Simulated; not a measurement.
Molecular dynamics on a 2×2×2 supercell (16 atoms) of LaAs (zincblende), relaxed with r2SCAN. Forces come from PBE: constant energy and volume (NVE), velocities drawn at 450 K, steps of 1 fs. Spin polarisation is off, nuclei are classical, and the run is far too short for thermal averages. The structure comes from a prototype and may be hypothetical.

```yaml
crystal:
  lattice:
    - [0.0, 6.8002631206, 6.8002631206]
    - [6.8002631206, 0.0, 6.8002631206]
    - [6.8002631206, 6.8002631206, 0.0]
  atoms:
    - { symbol: La, position: [0.0, 0.0, 0.0] }
    - { symbol: As, position: [0.125, 0.125, 0.125] }
    - { symbol: La, position: [0.0, 0.0, 0.5] }
    - { symbol: As, position: [0.125, 0.125, 0.625] }
    - { symbol: La, position: [0.0, 0.5, 0.0] }
    - { symbol: As, position: [0.125, 0.625, 0.125] }
    - { symbol: La, position: [0.0, 0.5, 0.5] }
    - { symbol: As, position: [0.125, 0.625, 0.625] }
    - { symbol: La, position: [0.5, 0.0, 0.0] }
    - { symbol: As, position: [0.625, 0.125, 0.125] }
    - { symbol: La, position: [0.5, 0.0, 0.5] }
    - { symbol: As, position: [0.625, 0.125, 0.625] }
    - { symbol: La, position: [0.5, 0.5, 0.0] }
    - { symbol: As, position: [0.625, 0.625, 0.125] }
    - { symbol: La, position: [0.5, 0.5, 0.5] }
    - { symbol: As, position: [0.625, 0.625, 0.625] }
kpoints:
  mp_grid: { grid: [2, 2, 2] }
hamiltonian:
  xc: pbe
scf:
  occupations: { method: fermi_dirac, width: 0.039 }
md:
  ensemble: nve
  temperature: 450
  timestep: 1.0
  n_steps: 40
  initial_velocities: maxwell_boltzmann
  seed: 2546
```

Run as `dft run input.yaml --threads 4 --pin off --max-ram 3686MiB --backend cpu --events-out ev --progress --plain --runs-dir out`. It ended after 7.7 min on 4 threads of Arm Neoverse N1, with other jobs on the host; peak host memory 2.6 GiB.

| step | t (fs) | T (K) | free energy F from step 0 (meV/atom) | kinetic energy (meV/atom) | largest force (eV/Å) |
| --- | --- | --- | --- | --- | --- |
| 0 | 0 | 450 | 0.0 | 54.5 | 0.00 |
| 1 | 1 | 450 | 0.0 | 54.5 | 0.03 |
| 2 | 2 | 449 | 0.1 | 54.4 | 0.06 |
| 3 | 3 | 448 | 0.2 | 54.3 | 0.10 |
| 4 | 4 | 447 | 0.4 | 54.1 | 0.13 |
| 5 | 5 | 445 | 0.6 | 53.9 | 0.16 |
| 6 | 6 | 443 | 0.9 | 53.6 | 0.19 |
| 7 | 7 | 440 | 1.2 | 53.3 | 0.22 |
| 8 | 8 | 437 | 1.6 | 53.0 | 0.26 |
| 9 | 9 | 434 | 2.0 | 52.6 | 0.29 |
| 10 | 10 | 430 | 2.4 | 52.1 | 0.32 |
| 11 | 11 | 426 | 2.9 | 51.6 | 0.35 |
| 12 | 12 | 422 | 3.4 | 51.1 | 0.38 |
| 13 | 13 | 417 | 4.0 | 50.5 | 0.41 |
| 14 | 14 | 412 | 4.6 | 49.9 | 0.44 |
| 15 | 15 | 407 | 5.3 | 49.3 | 0.47 |
| 16 | 16 | 401 | 5.9 | 48.6 | 0.50 |
| 17 | 17 | 395 | 6.7 | 47.9 | 0.53 |
| 18 | 18 | 389 | 7.4 | 47.1 | 0.56 |
| 19 | 19 | 383 | 8.2 | 46.4 | 0.59 |
| 20 | 20 | 376 | 8.9 | 45.6 | 0.62 |
| 21 | 21 | 370 | 9.8 | 44.8 | 0.64 |
| 22 | 22 | 363 | 10.6 | 44.0 | 0.67 |
| 23 | 23 | 356 | 11.4 | 43.1 | 0.70 |
| 24 | 24 | 349 | 12.3 | 42.3 | 0.72 |
| 25 | 25 | 342 | 13.1 | 41.4 | 0.75 |
| 26 | 26 | 334 | 14.0 | 40.5 | 0.77 |
| 27 | 27 | 327 | 14.9 | 39.6 | 0.80 |
| 28 | 28 | 320 | 15.8 | 38.8 | 0.82 |
| 29 | 29 | 313 | 16.7 | 37.9 | 0.84 |
| 30 | 30 | 305 | 17.5 | 37.0 | 0.86 |
| 31 | 31 | 298 | 18.4 | 36.1 | 0.88 |
| 32 | 32 | 291 | 19.3 | 35.3 | 0.90 |
| 33 | 33 | 284 | 20.1 | 34.4 | 0.92 |
| 34 | 34 | 277 | 20.9 | 33.6 | 0.94 |
| 35 | 35 | 270 | 21.8 | 32.8 | 0.96 |
| 36 | 36 | 264 | 22.6 | 32.0 | 0.97 |

The temperature goes from 450 K to 264 K in 36 fs. The atoms start on their lattice sites with kinetic energy alone, so much of it first passes into potential energy. The conserved energy stays within 0.00 meV an atom. By the last step the atoms have moved 0.11 Å in the root mean square, the drift of the whole cell taken out, 0.20 Å at most. The job's limit cut the run after 36 of 40 steps.

Positions (Å) and forces (eV/Å) at step 36:
```
La   0.028   0.016  -0.008     0.011  -0.218  -0.350
As   1.722   1.522   1.791    -0.107   0.525  -0.486
La   3.441   3.380   0.064    -0.676  -0.340  -0.364
As   4.998   5.160   1.582     0.524   0.230   0.284
La   3.485   0.058   3.404     0.001  -0.535   0.811
As   5.195   1.823   5.089    -0.307  -0.457   0.390
La   6.703   3.477   3.395     0.567   0.410  -0.305
As   8.519   5.048   5.141     0.064   0.268  -0.033
La   0.029   3.290   3.364    -0.189   0.476   0.039
As   1.747   5.048   5.042    -0.328   0.019   0.107
La   3.431   6.782   3.413    -0.574   0.173  -0.385
As   4.994   8.546   5.018     0.564  -0.110   0.428
La   3.396   3.405   6.778    -0.126  -0.121   0.412
As   5.043   5.120   8.539     0.413  -0.294  -0.235
La   6.797   6.801   6.813    -0.168  -0.004  -0.169
As   8.383   8.522   8.560     0.332  -0.022  -0.144
```
